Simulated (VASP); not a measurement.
Set up this calculation in VASP 6.6.1, as the native input.

```
Task                   : single point
Functional             : LDA
Potentials or basis    : VASP PAW LDA potentials, release 64 (Mg, Se)
Cutoff                 : 520 eV
k mesh                 : 6 × 6 × 6
Occupations            : gaussian, width 0.1 eV
Spin                   : no spin polarisation
Dipole correction      : no
Further INCAR settings : ALGO = Normal; EDIFF = 1e-07; NBANDS = 11
```

The structure of MgSe lies in POSCAR:

```
MgSe
1.0
    0.0000000000      2.9750000000      2.9750000000
    2.9750000000      0.0000000000      2.9750000000
    2.9750000000      2.9750000000      0.0000000000
Mg Se
1 1
Direct
    0.0000000000      0.0000000000      0.0000000000
    0.2500000000      0.2500000000      0.2500000000
```

The cell was built by a generator and needn't be a form met in nature.

One way to write it, as run:

INCAR

```
SYSTEM = MgSe
ALGO     = Normal         ! electronic algorithm
EDIFF    = 1E-7           ! SCF threshold, eV
ENCUT    = 520            ! plane-wave cutoff, eV
GGA      = CA             ! functional
ISIF     = 2              ! what is computed and relaxed
ISMEAR   = 0              ! smearing method
LASPH    = .True.         ! aspherical terms in the spheres
LCHARG   = .True.         ! write CHGCAR
LELF     = .True.         ! ELF
LREAL    = .False.        ! projectors in reciprocal space
LVHAR    = .True.       
LWAVE    = .False.        ! write WAVECAR
NBANDS   = 11             ! bands
NELM     = 100            ! most SCF steps
PREC     = Accurate       ! precision mode
SIGMA    = 0.1            ! smearing width, eV
```

KPOINTS

```
k-points
0
Gamma
  6 6 6
  0 0 0
```

Potentials or basis: VASP PAW LDA potentials, release 64 (Mg, Se).

Launch:

```bash
$ cat potpaw_LDA.64/Mg/POTCAR potpaw_LDA.64/Se/POTCAR > POTCAR
$ mpirun -np 1 vasp_std > vasp.out
```

It gave:

```yaml
Pressure: -2.0 GPa
Band_gap_on_the_k_mesh: 2.39 eV, direct
```

Run time: 7.2 s on 1 thread of AMD EPYC 7R43 64-Core Processor (Zen 3) (shared host), peak memory 0.12 GiB.
